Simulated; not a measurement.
Method: DFT PBE, scalar-relativistic, plane waves, PAW. Settings: cutoff 420 eV, Γ-centred meshes spaced at most about 0.3 Å⁻¹, and about 0.25 Å⁻¹ or finer for metals (2π included), Gaussian smearing. Spin is collinear in cells that carry moments; the others ran without spin or lost their moments.

Each guess is relaxed in cell and atoms at zero pressure, on a coarse mesh first where it starts far from rest and then on a converged one. The steps can't lower the symmetry of the start, but it can rise. Energies are static (0 K, no zero-point motion).

Two unrelaxed guesses for La₂TaO₂:

A.

```
CELL_PARAMETERS angstrom
4.49650 0.00000 0.00000
-2.24825 3.89409 0.00000
0.00000 0.00000 11.73175
ATOMIC_POSITIONS crystal
La 0.33333 0.66667 0.50000
La 0.66667 0.33333 0.50000
Ta 0.00000 0.00000 0.50000
O 0.00000 0.00000 0.18918
O 0.00000 0.00000 0.81082
```

B.

```
CELL_PARAMETERS angstrom
4.11350 0.00000 0.00000
0.00000 4.11350 0.00000
0.00000 0.00000 5.69161
ATOMIC_POSITIONS crystal
La 0.50000 0.50000 0.00000
La 0.50000 0.50000 0.50000
Ta 0.00000 0.00000 0.00000
O 0.00000 0.50000 0.00000
O 0.50000 0.00000 0.00000
```

**Question.** Where do they end, and which end is lower?

**Answer.** B ends lower, by 0.39 eV/atom. A: P6/mmm at 41.1 Å³/atom → P6/mmm at 51.5 Å³/atom; B: P4/mmm at 19.3 Å³/atom → P4/mmm at 28.3 Å³/atom. Counting O atoms around La and Ta (those within 1.25 times the shortest such distance or 1.15 times the sum of covalent radii, 1.27 where that leaves under three; the shortest distance is added where it exceeds 1.18 times the sum of covalent radii; a slash parts the counts of unlike sites), the end of A has La 6 from 3.8 Å, Ta 2 and the end of B has La 4/8 from 4.1 Å, Ta 4. End of A. Conventional cell: a = 5.638 Å, c = 9.352 Å. La has 3 Ta at 3.25 Å, 3 La at 3.25 Å and 6 O at 3.76 Å; Ta is surrounded by 2 O at 1.88 Å and 6 La at 3.25 Å; O has 1 Ta at 1.88 Å, 6 La at 3.76 Å and 1 O at 3.77 Å. End of B. Conventional cell: a = 4.505 Å, c = 6.962 Å. La on its first site has 4 O at 2.25 Å, 4 Ta at 3.19 Å and 2 La at 3.48 Å; Ta is surrounded by 4 O at 2.25 Å and 4 La at 3.19 Å; O has 2 La at 2.25 Å and 2 Ta at 2.25 Å; 1 more site not described.

Ends held by symmetry can be saddle points. Neither end is the lowest form computed: that has space group P-3m1 (No. 164) and lies 0.86 eV/atom below the better end. Weakly bound directions are ill-defined at this level, which has no dispersion term (P6/mmm), and this can change margins and order among such cells. These runs have no spin–orbit coupling, which can matter for Ta. In P6/mmm an odd number of electrons in the primitive cell allows no gap without spin; a larger cell or a magnetic state could open one. A magnetic state wasn't ruled out in cells without spin, among them P6/mmm. Another magnetic order may lie lower. Some structure types and database cells were kept out of the candidates from the start, so a known form may be missing.
